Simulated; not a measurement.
An input:

```yaml
crystal:
  lattice:
    - [2.2691808551, 0.0, 0.0]
    - [0.0, 2.2691808551, 0.0]
    - [0.0, 0.0, 2.2691808551]
  atoms:
    - { symbol: Fe, position: [0.0, 0.0, 0.0] }
hamiltonian:
  xc: pbe
  pseudopotentials:
    kind: paw
    paw:
      Fe: "pseudopotentials/Fe.paw"
basis:
  ecutwfc: 420
  fft_grid_basis: typed
kpoints:
  mp_grid: { grid: [15, 15, 15], shift: [0, 0, 0] }
magnetization:
  spin_polarized: false
scf:
  occupations: { method: fermi_dirac, width: 0.1 }
  lower_state_search: "off"
output:
  stress: true
```

and its output:

```
Engine: dft, x86_64-unknown-linux-gnu
Pseudopotentials: kind: paw
Pseudopotential: Fe, paw, valence charge 16, recommended cutoff 420 eV (normal) 
Functional definition: PBE
  parameter kappa = 0.804
  parameter beta = 0.06672455060314922
  exchange = pbe_x(kappa = kappa, mu = beta*pi^2/3)
  correlation = pbe_c(beta = beta)
Crystal: 1 atoms, lattice volume = 11.684 Å³
Basis set: ecut = 420 eV, 251 PW (Γ)
Bands: 12, of which v1, the nominal top of the filled ones, is band 8 counted from 1 (7 counted from 0)
Symmetry: 48 space group operations
Space group: Pm-3m (ITA 221), of the structure as read, at distance tolerance 2.3e-5 Å
k-points: 120 of 3375
Non-local potential: Fe, projectors of the file, l = 0: 3, l = 1: 2, l = 2: 3, l = 3: 1
PAW form: soft (Blöchl's): semilocal exchange-correlation on the pseudo side does not see the compensation charge
PAW one-centre angular grid: Fe, 590 points (default); XC on 64 Gauss nodes
Initial density: superposition of atomic densities (neutral atoms: chi_scale 0, normalization atom), corrected by the library's trained network
Initial wavefunctions: pseudopotential atomic-orbital guess
Functional: x = pbe(κ = 0.804, μ = 0.2195149727645171), c = pbe(β = 0.06672455060314922)
SCF iter   1: F=—  HF=-4479.408793 eV  |F-HF|=—  |Δ(HF+E_count)|=         —  Δρ=6.59e-3  dr2=3.64e-3  ethr=1.77e-3  ⟨swp⟩=4.6  Hψ=7198  notcnv=0
SCF iter   2: F=—  HF=-4479.408123 eV  |F-HF|=—  |Δ(HF+E_count)|=   6.71e-4  Δρ=3.26e-3  dr2=1.03e-3  ethr=2.28e-5  ⟨swp⟩=1.1  Hψ=2431  notcnv=0
SCF iter   3: F=—  HF=-4479.407936 eV  |F-HF|=—  |Δ(HF+E_count)|=   1.87e-4  Δρ=3.67e-4  dr2=1.40e-5  ethr=6.44e-6  ⟨swp⟩=2.0  Hψ=1855  notcnv=0
SCF iter   4: F=—  HF=-4479.407933 eV  |F-HF|=—  |Δ(HF+E_count)|=   2.40e-6  Δρ=5.51e-5  dr2=1.63e-7  ethr=8.74e-8  ⟨swp⟩=2.3  Hψ=2025  notcnv=0
iter 5 did not close the SCF: its close was put off for the readings that it lacked (scf_convergence_deferred on its scf_iter line)
SCF iter   5: F=-4479.407933 eV  HF=-4479.407933 eV  |F-HF|=3.06e-10  |Δ(HF+E_count)|=   5.73e-9  Δρ=3.58e-6  dr2=7.79e-10  ethr=1.02e-9  ⟨swp⟩=1.6  Hψ=1703  notcnv=0
SCF iter   6: F=-4479.407933 eV  HF=-4479.407933 eV  |F-HF|=0.00e0  |Δ(HF+E_count)|=  8.37e-11  Δρ=3.34e-7  dr2=4.12e-12  ethr=4.87e-12  ⟨swp⟩=1.8  Hψ=4575  notcnv=0
SCF 1 converged in 6 iterations: F = -4479.407933 eV  dr2 = 4.12e-12
SCF converged after 6 iterations
Free energy (F): -4479.407933 eV
Harris-Foulkes:  -4479.407933 eV  (|F-HF|=0.00e0)
Internal energy: -4479.331403 eV  (E = F + TS)
E sigma→0 (E₀):  -4479.369668 eV
Entropy (-TS):   -0.076530 eV (-76.530 meV/atom)
Fermi energy:    18.132240 eV
--- Per-component energies (eV) ---
  E_band       = -221.428193
  E_kinetic    = 355.202420
  E_local      = -2183.622183  (includes V_loc(G=0)·N_el)
  E_nonlocal   = 217.503804
  E_hartree    = 920.871213
  E_xc         = -118.190030
  E_vxc        = -152.232075  (∫ρ·V_xc dr)
  E_paw        = -1366.486907  (= ΣΔE_a)
  E_vpaw       = -300.023434  (= ΣTr[D̂ρ^β])
  E_aug_tail   = 0.000752  (compensation charges beyond the density's cutoff)
  E_ewald      = -2304.610472
  E_smearing   = -0.076530  (= −TS)
  E_closure    = -0.000000  (closes the sum)
  Σ components = -4479.407933   (vs F -4479.407933, Δ=0.00e0)
--- Stress (GPa, compression-positive) ---
       -0.001183       0.000000       0.000000
        0.000000      -0.001183       0.000000
        0.000000       0.000000      -0.001183
  P = ⅓ Tr σ = -0.0012 GPa (-0.012 kbar)
```

The PBE equation of state behind this needed 2.1 s on one thread (processor not recorded). The program was a development build.
